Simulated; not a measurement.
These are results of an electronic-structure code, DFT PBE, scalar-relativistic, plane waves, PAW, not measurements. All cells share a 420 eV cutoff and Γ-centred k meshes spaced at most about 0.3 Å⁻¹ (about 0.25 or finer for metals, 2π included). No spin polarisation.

All energies are static (0 K, no zero-point motion).

Two relaxed structures of Al4NiPt3:

A. Space group P4/mmm (No. 123), tetragonal, a = 3.040 Å, c = 12.220 Å. Al on its first site is surrounded by 4 Ni at 2.55 Å, 4 Pt at 2.66 Å, 1 Al at 2.73 Å and 5 Al at 3.04–3.16 Å; Al on its second site has 8 Pt at 2.67 Å and 6 Al at 3.04–3.17 Å; Ni is surrounded by 8 Al at 2.55 Å, 2 Pt at 2.93 Å and 4 Ni at 3.04 Å; around Pt on a site of symmetry 4mm lie 8 Al at 2.66–2.67 Å, 1 Ni at 2.93 Å and 5 Pt at 3.04–3.18 Å; Pt on a site of symmetry 4/mmm has 8 Al at 2.67 Å and 6 Pt at 3.04–3.18 Å.

B. Space group P4/mmm (No. 123), tetragonal, a = 6.031 Å, c = 3.107 Å. Al has 2 Ni at 2.57 Å, 6 Pt at 2.64–2.70 Å, 2 Al at 2.90 Å and 4 Al at 3.11–3.13 Å; Ni has 8 Al at 2.57 Å, 4 Pt at 3.02 Å and 2 Ni at 3.11 Å; around Pt on a site of symmetry mmm lie 8 Al at 2.64 Å, 2 Ni at 3.02 Å and 4 Pt at 3.02–3.11 Å; Pt on a site of symmetry 4/mmm has 8 Al at 2.70 Å and 6 Pt at 3.02–3.11 Å.

Problem. Which is lower in energy, and by how much?

Solution. They are level within the accuracy (2 meV/atom apart, with B the lower in these runs). A has space group P4/mmm (No. 123), 14.1 Å³/atom and no gap on its mesh; B has space group P4/mmm (No. 123), 14.1 Å³/atom and no gap. Counting all near atoms (those within 1.25 times the shortest distance at each site; a plus sign parts nearer from farther groups; a slash parts the counts of unlike sites), A has Al 8+6/9+5, Ni 8+6, Pt 14/8+6 and B has Al 14, Ni 8+6, Pt 8+6. Both come from invented guesses.

The k mesh leaves some 4 meV/atom of noise in the energy of each metallic cell. Spin–orbit coupling, which can matter for Pt, is left out. Cells relaxed within their symmetry can be saddle points.
